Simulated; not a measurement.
## TaP$_{2}$: vibrational free energy, entropy and heat capacity

Level of theory: DFT PBE, scalar-relativistic, plane waves, PAW. Cutoff 420 eV, 10×10×6 k-points (Γ-centred), Gaussian smearing of 0.10 eV. No spin polarisation. Phonons by linear response, acoustic sum rule imposed.

Relaxed structure:
```
CELL_PARAMETERS angstrom
4.44766 -1.64450 -0.00198
4.44766 1.64450 -0.00198
-3.68000 0.00000 6.58097
ATOMIC_POSITIONS crystal
Ta 0.16014 0.16014 0.20018
Ta 0.83986 0.83986 0.79982
P 0.13324 0.13324 0.52513
P 0.86676 0.86676 0.47487
P 0.59620 0.59620 0.89866
P 0.40380 0.40380 0.10134
```

The cell was found from a proposed guess, not taken from experiment. In a metal, frequencies and elastic constants depend on the k mesh and the smearing, soft modes and shear constants most. Spin–orbit coupling is left out, which matters for heavy elements. The q mesh is coarse, so values between its points are rough.

Force constants from linear response on a 2×2×1 q mesh, interpolated to a fine mesh.

Problem. How much zero-point energy does an atom carry?

Solution. 48.5 meV.

Problem. How large are the vibrational entropy and heat capacity at 300 K?

Solution. S = 2.81 k_B and C_V = 2.60 k_B per atom, 87 % of the Dulong–Petit value.

Problem. Tabulate them against temperature.

Solution.
| T (K) | F_vib (meV/atom) | S (k_B/atom) | C_V (k_B/atom) |
| --- | --- | --- | --- |
| 100 | 46.8 | 0.63 | 1.19 |
| 200 | 36.1 | 1.83 | 2.22 |
| 300 | 16.0 | 2.81 | 2.60 |
| 400 | -11.7 | 3.59 | 2.77 |
| 500 | -45.4 | 4.21 | 2.85 |
| 600 | -84.1 | 4.74 | 2.89 |
| 700 | -126.9 | 5.18 | 2.92 |
| 800 | -173.3 | 5.58 | 2.94 |
| 900 | -222.8 | 5.92 | 2.95 |
| 1000 | -275.2 | 6.23 | 2.96 |

Cost: the PBE phonon run behind this took 8.5 min of wall time on 3 threads of Intel Xeon at 2.7 GHz, with a peak memory of 2.2 GiB. Launch command: `dft run input.yaml --threads 3 --pin off --max-ram 7680MiB --backend cpu --events-out ev --progress --plain --runs-dir out`. The host was shared, and the program was a development build.
